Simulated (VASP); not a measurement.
A VASP 6.6.1 single-point calculation on Mg2Sn

INCAR

```
SIGMA = 0.02
NBANDS = 16
ISIF = 2
NSW = 0
ISMEAR = -1
PREC = Accurate
EDIFF = 1E-7
ENCUT = 520
LWAVE = .FALSE.
METAGGA = MBJ
LREAL = .FALSE.
LASPH = .TRUE.
NELM = 120
LCHARG = .FALSE.
IBRION = -1
```

KPOINTS

```
KPOINTS created by Atomic Simulation Environment
0
Gamma
6 6 6
0 0 0
```

POSCAR

```
Sn Mg
 1.0000000000000000
    -0.0649667324000000    3.3825672553000001    3.3825672553000001
     3.3825672553000001   -0.0649667324000000    3.3825672553000001
     3.3825672553000001    3.3825672553000001   -0.0649667324000000
 Sn  Mg
   1   2
Cartesian
 -0.0000000000000000 -0.0000000000000000 -0.0000000000000000
  1.6846478095336976  1.6846478095336976  1.6846478095336979
  5.0155199686663021  5.0155199686663021  5.0155199686663030
```

The recommended PBE PAW datasets give the neutral cell 18 valence electrons.

Command

```
mpirun -np 1 vasp_std
```

OSZICAR

```
N       E                     dE             d eps       ncg     rms          rms(c)
DAV:   1     0.441191916684E+03    0.44119E+03   -0.81580E+03  1024   0.116E+03
DAV:   2     0.343368406832E+03   -0.97824E+02   -0.94463E+02  1104   0.308E+02
DAV:   3     0.335413742159E+03   -0.79547E+01   -0.79365E+01  1304   0.753E+01
DAV:   4     0.335198005664E+03   -0.21574E+00   -0.21570E+00  1288   0.135E+01
DAV:   5     0.335188261540E+03   -0.97441E-02   -0.97440E-02  1528   0.254E+00    0.529E+00
DAV:   6     0.337175011784E+03    0.19868E+01   -0.35968E+00  1232   0.184E+01    0.140E+00
DAV:   7     0.337157671679E+03   -0.17340E-01   -0.61222E-01  1288   0.724E+00    0.829E-01
DAV:   8     0.337284651593E+03    0.12698E+00   -0.32882E-02  1232   0.121E+00    0.563E-01
DAV:   9     0.337542307293E+03    0.25766E+00   -0.26808E-02  1144   0.188E+00    0.180E-01
DAV:  10     0.337607572845E+03    0.65266E-01   -0.15052E-02  1160   0.121E+00    0.103E-01
...
DAV:  36     0.337604320707E+03   -0.37561E-04   -0.84001E-09   552   0.605E-04    0.157E-04
DAV:  37     0.337604310371E+03   -0.10336E-04   -0.20842E-09   560   0.327E-04    0.129E-04
DAV:  38     0.337604304055E+03   -0.63162E-05   -0.35653E-10   544   0.133E-04    0.111E-04
DAV:  39     0.337604302230E+03   -0.18254E-05   -0.17266E-10   560   0.932E-05    0.942E-05
DAV:  40     0.337604290848E+03   -0.11382E-04   -0.31815E-10   560   0.101E-04    0.275E-05
DAV:  41     0.337604284643E+03   -0.62054E-05   -0.21505E-10   544   0.141E-04    0.752E-06
DAV:  42     0.337604283913E+03   -0.73029E-06   -0.72296E-11   560   0.585E-05    0.536E-06
DAV:  43     0.337604284767E+03    0.85416E-06   -0.14848E-11   544   0.327E-05    0.937E-06
DAV:  44     0.337604284704E+03   -0.62955E-07   -0.77287E-12   560   0.252E-05
   1 F= 0.33760428E+03 E0= 0.33760449E+03  d E =-.419553E-03
```

Standard output (part)

```
POSCAR found type information on POSCAR SnMg
 POSCAR found :  2 types and       3 ions
 LDA part: xc-table for (None), standard interpolation
 POSCAR, INCAR and KPOINTS ok, starting setup
 WAVECAR not read
 entering main loop
```

It converged. Results: gap between bands v and c on the k mesh 0.00 eV; least direct gap on the k mesh 1.50 eV. Band v is the last that the valence electrons fill when counted band by band, and c is the next.

The MBJ potential has no energy functional, so only its levels carry meaning.

On sound settings PBE gives a gap of -0.35 eV on its mesh and a pressure of -0.4 GPa for the intended cell.

The run took about 1.9 min on one core of a shared host (Intel Xeon Platinum 8488C) and held 0.24 GiB at most.
